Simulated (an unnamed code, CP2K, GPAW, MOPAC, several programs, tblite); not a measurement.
**Mg2SO (ordering on zincblende) from semi-empirical methods to plane-wave DFT**

Mg2SO as one 4-atom ordering (R3m) on the zincblende lattice, relaxed with r2SCAN in the unnamed code, was computed with several methods. The symmetry is R3m (No. 160, trigonal); a = 3.594 Å, c = 18.089 Å in the conventional setting, 16.86 Å³ an atom. O has 4 Mg at 1.96–2.15 Å; S has 4 Mg at 2.34–2.43 Å; Mg has 3 O at 2.15 Å and 1 S at 2.43 Å; Mg has 1 O at 1.96 Å and 3 S at 2.34 Å. All values are calculated for a non-magnetic cell, which may be hypothetical.

```cif
data_structure
_symmetry_space_group_name_H-M 'R3m:H'
_symmetry_Int_Tables_number 160
_cell_length_a 3.5942
_cell_length_b 3.5942
_cell_length_c 18.0890
_cell_angle_alpha 90.000
_cell_angle_beta 90.000
_cell_angle_gamma 120.000
_cell_volume 202.38
loop_
_atom_site_label
_atom_site_type_symbol
_atom_site_symmetry_multiplicity
_atom_site_Wyckoff_symbol
_atom_site_fract_x
_atom_site_fract_y
_atom_site_fract_z
_atom_site_occupancy
O1 O 3 a 0.00000 0.00000 0.00111 1
S1 S 3 a 0.33333 0.66667 0.16928 1
Mg1 Mg 3 a 0.33333 0.66667 0.30339 1
Mg2 Mg 3 a 0.00000 0.00000 0.10956 1
```

Gaps and times are for a single point on this cell; volume and bulk modulus come from each method's own relaxation or energy curve at fixed shape, which is too stiff where a cell has free coordinates or axes. Times are rough, from shared hosts (Arm Neoverse V1), and each method has its own mesh and cell size. A dagger marks a closed or tiny gap in a crystal that DFT finds insulating: a failure of the method or a wrong SCF state. A double dagger marks a value from a curve with shape and coordinates held. PM7 (MOPAC), GFN1-xTB (tblite), GFN2-xTB (tblite) treat a cluster of cells at its zone centre, which samples few k points: where these miss a band edge, the gap comes out too large for that reason alone. Gaps from k meshes are read at a limited set of points (mesh, symmetry points, PBE's band edges), so each method's own least gap may be somewhat smaller. xTB and the PM methods were fitted mostly to molecules, and can miss a solid's gap by electronvolts. Minimal bases can be far off for gaps. GLLB-SC's gap includes the derivative discontinuity. d marks a direct gap, i an indirect one (no mark: not told apart), a dash a value that wasn't computed or didn't pass its checks.

```csv
method,kind,gap (eV),own volume (Å³/atom),bulk modulus (GPa),atoms computed,processor time
light PBE (260 eV and a coarse mesh),light plane-wave,1.26 d,–,–,4,1.8 s
GFN1-xTB (tblite),tight binding,0.00†,17.06‡,60‡,108,–
PBE,semilocal,1.31 d,17.26,76‡,4,11 s
r2SCAN,semilocal,1.85 d,16.86,83‡,4,25 s
GFN2-xTB (tblite),tight binding,0.00†,–,–,108,–
PBE/SZV (CP2K),small basis,0.00†,–,–,4,–
PBE/single zeta (GPAW),small basis,1.02 d,–,–,4,–
PBE/DZVP (CP2K),small basis,1.05 d,–,–,4,–
PM7 (MOPAC),semi-empirical,2.27,–,–,108,–
GLLB-SC (GPAW),model potential,3.41,–,–,4,–
```

Against r2SCAN (1.85 eV) and with closed or daggered gaps left aside, the nearest gap at the points sampled is that of PM7 (MOPAC) (+0.42 eV) and the farthest that of GLLB-SC (GPAW) (+1.56 eV). r2SCAN is only a yardstick of convenience: semilocal gaps usually lie below measured ones, which GLLB-SC and hybrids aim to mend.

Volumes against r2SCAN's: PBE +2.4 %.
